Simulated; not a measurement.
The calculation used DFT PBE, scalar-relativistic, plane waves, PAW. All cells share a 420 eV cutoff and Γ-centred k meshes spaced at most about 0.3 Å⁻¹ (about 0.25 or finer for metals, 2π included). No spin polarisation in the final relaxations.

These are static total energies at zero pressure. All come from trial cells, and lower structures may exist.

Task: Which of these relaxed structures of Bi₄Se₃ is the lowest in energy?
A.

Space group Pm-3m (No. 221). a = 6.125 Å, b = 6.125 Å, c = 6.125 Å, α = 90.00°, β = 90.00°, γ = 90.00°
```tsv
atom	site	symmetry	x	y	z
Bi	3d	4/mm.m	0.5000	0.0000	0.0000
Bi	1a	m-3m	0.0000	0.0000	0.0000
Se	3c	4/mm.m	0.0000	0.5000	0.5000
```

B.

Space group Im-3m (No. 229). a = 7.345 Å, b = 7.345 Å, c = 7.345 Å, α = 90.00°, β = 90.00°, γ = 90.00°
```tsv
atom	site	symmetry	x	y	z
Bi	8c	.-3m	0.2500	0.2500	0.2500
Se	6b	4/mm.m	0.5000	0.0000	0.0000
```

C.

Space group P6/mmm (No. 191). a = 5.480 Å, b = 5.480 Å, c = 9.670 Å, α = 90.00°, β = 90.00°, γ = 120.00°
| atom | site | symmetry | x | y | z |
| --- | --- | --- | --- | --- | --- |
| Bi | 4h | 3m. | 0.3333 | 0.6667 | 0.6673 |
| Se | 3f | mmm | 0.5000 | 0.0000 | 0.0000 |

Result: A. It has space group Pm-3m (No. 221); the next, B, with space group Im-3m (No. 229), lies 50 meV/atom higher. Counting Se atoms around Bi (those within 1.25 times the shortest such distance or 1.15 times the sum of covalent radii; the shortest distance is added where it is long for a bond; a slash parts the counts of unlike sites), the lowest has Bi 4/12 from 4.3 Å and the next has Bi 6 from 3.2 Å.

Spin–orbit coupling, which can matter for Bi, is left out. Cells relaxed within their symmetry can be saddle points. The part of the Crystallography Open Database at hand lists Bi4Se3 in space group No. 166, which no cell shown has. Some structure types and database cells were kept out of the candidates from the start, so a known form may be missing.

Run times: 3 of the runs behind this (PBE cell relaxation; inputs of 7 atoms) took 84 s to 5.7 min of wall time each, on one thread of Arm Neoverse V2. Launch command: `dft run input.yaml --threads 1 --pin off --max-ram 2560MiB --backend cpu --events-out ev --progress --plain --runs-dir out`. The hosts were shared, so the times are rough. The program was a development build.
